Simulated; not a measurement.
input.yaml

```yaml
crystal:
  lattice:
    - [2.4309915427, 0.0, 0.0]
    - [0.0, 2.4309915427, 0.0]
    - [0.0, 0.0, 2.4309915427]
  atoms:
    - { symbol: P, position: [0.0, 0.0, 0.0] }
hamiltonian:
  xc: r2scan
  pseudopotentials:
    kind: paw
    paw:
      P: "pseudopotentials/P.paw"
basis:
  ecutwfc: 500
  fft_grid_basis: typed
kpoints:
  mp_grid: { grid: [7, 7, 7], shift: [0, 0, 0] }
magnetization:
  spin_polarized: false
scf:
  occupations: { method: fermi_dirac, width: 0.1 }
```

Output

```
Engine: dft, aarch64-unknown-linux-gnu
Pseudopotentials: kind: paw
Pseudopotential: P, paw, valence charge 5, recommended cutoff 500 eV (meta_gga) 
Functional definition: r2SCAN
  parameter k0 = 0.174
  parameter k1 = 0.065
  parameter a1 = 4.9479
  exchange = r2scan_x(k0 = k0, k1 = k1, a1 = a1)
  correlation = r2scan_c
Crystal: 1 atoms, lattice volume = 14.366 Å³
Basis set: ecut = 500 eV, 365 PW (Γ), exchange–correlation on 72×72×72 points (64 copies of the dense FFT grid, shifted against one another)
Bands: 7, of which v1, the nominal top of the filled ones, is band 3 counted from 1 (2 counted from 0)
Symmetry: 48 space group operations
Space group: Pm-3m (ITA 221), of the structure as read, at distance tolerance 2.4e-5 Å
k-points: 20 of 343
Non-local potential: P, projectors of the file, l = 0: 2, l = 1: 2, l = 2: 2
PAW form: soft (Blöchl's): semilocal exchange-correlation on the pseudo side does not see the compensation charge
PAW frozen core: P, regenerated for the run's functional (the file was generated under x = pbe(κ = 0.804, μ = 0.2195149727645171), c = pbe(β = 0.06672455060314922))
PAW one-centre angular grid: P, 302 points (default); XC on 160 Gauss nodes
Initial density: superposition of atomic densities (neutral atoms: chi_scale 0, normalization atom), corrected by the library's trained network
Initial wavefunctions: pseudopotential atomic-orbital guess
Functional: x = r2scan, c = r2scan; τ floored in thin density (d = 2e-4 eV/Å³)
SCF iter   1: F=—  HF=-758.994034 eV  |F-HF|=—  |Δ(HF+E_count)|=         —  Δρ=5.82e-3  dr2=2.50e-3  dr2_τ=6.12e-3  ethr=1.77e-3  ⟨swp⟩=6.2  Hψ=1326  notcnv=0
SCF iter   2: F=—  HF=-759.020458 eV  |F-HF|=—  |Δ(HF+E_count)|=   2.64e-2  Δρ=3.53e-3  dr2=9.67e-4  dr2_τ=2.47e-5  ethr=5.00e-5  ⟨swp⟩=2.1  Hψ=436  notcnv=0  defer=6
SCF iter   3: F=—  HF=-759.020915 eV  |F-HF|=—  |Δ(HF+E_count)|=   4.57e-4  Δρ=7.56e-4  dr2=5.37e-5  dr2_τ=2.87e-6  ethr=1.93e-5  ⟨swp⟩=2.0  Hψ=180  notcnv=0  defer=6
SCF iter   4: F=—  HF=-759.020970 eV  |F-HF|=—  |Δ(HF+E_count)|=   5.45e-5  Δρ=1.88e-4  dr2=3.45e-6  dr2_τ=1.38e-7  ethr=1.07e-6  ⟨swp⟩=2.0  Hψ=181  notcnv=0  defer=6
iter 5 did not close the SCF: its close was put off for the readings that it lacked (scf_convergence_deferred on its scf_iter line)
SCF iter   5: F=-759.020974 eV  HF=-759.020974 eV  |F-HF|=5.50e-8  |Δ(HF+E_count)|=   3.76e-6  Δρ=2.24e-5  dr2=4.65e-8  dr2_τ=2.21e-9  ethr=6.90e-8  ⟨swp⟩=2.0  Hψ=180  notcnv=0  defer=6
SCF iter   6: F=-759.020974 eV  HF=-759.020974 eV  |F-HF|=1.77e-11  |Δ(HF+E_count)|=   5.98e-8  Δρ=4.41e-7  dr2=1.69e-11  dr2_τ=1.57e-12  ethr=9.30e-10  ⟨swp⟩=1.0  Hψ=380  notcnv=0
SCF 1 converged in 6 iterations: F = -759.020974 eV  dr2 = 1.69e-11
SCF converged after 6 iterations
Free energy (F): -759.020974 eV
Harris-Foulkes:  -759.020974 eV  (|F-HF|=1.77e-11)
Internal energy: -759.004730 eV  (E = F + TS)
E sigma→0 (E₀):  -759.012852 eV
Entropy (-TS):   -0.016244 eV (-16.244 meV/atom)
Fermi energy:    10.817698 eV
--- Per-component energies (eV) ---
  E_band       = 20.459243
  E_kinetic    = 71.891444
  E_local      = -24.234612  (includes V_loc(G=0)·N_el)
  E_nonlocal   = 32.726078
  E_hartree    = 5.611413
  E_xc         = -59.179089
  E_vxc        = -66.472347  (∫ρ·V_xc dr)
  E_paw        = -575.649834  (= ΣΔE_a)
  E_vpaw       = -7.755189  (= ΣTr[D̂ρ^β])
  E_aug_tail   = 0.000000  (compensation charges beyond the density's cutoff)
  E_vtau       = 3.081058  (kinetic-family band-sum trace: ∫τ·v_τ [+ j·A + Jᵃ·Aᵃ] dr)
  E_ewald      = -210.079288
  E_core_change = -0.090842  (= ΣΔE_core)
  E_smearing   = -0.016244  (= −TS)
  E_closure    = 0.000000  (closes the sum)
  Σ components = -759.020974   (vs F -759.020974, Δ=0.00e0)
```

Launched by

```sh
dft run input.yaml --threads 4 --pin off --max-ram 8192MiB --backend cpu --events-out ev --progress --plain --runs-dir out
```

On 4 threads of Arm Neoverse V2 (shared host) this took about 0.26 s of wall time and 0.58 s of CPU time, with 0.25 GiB at the peak.
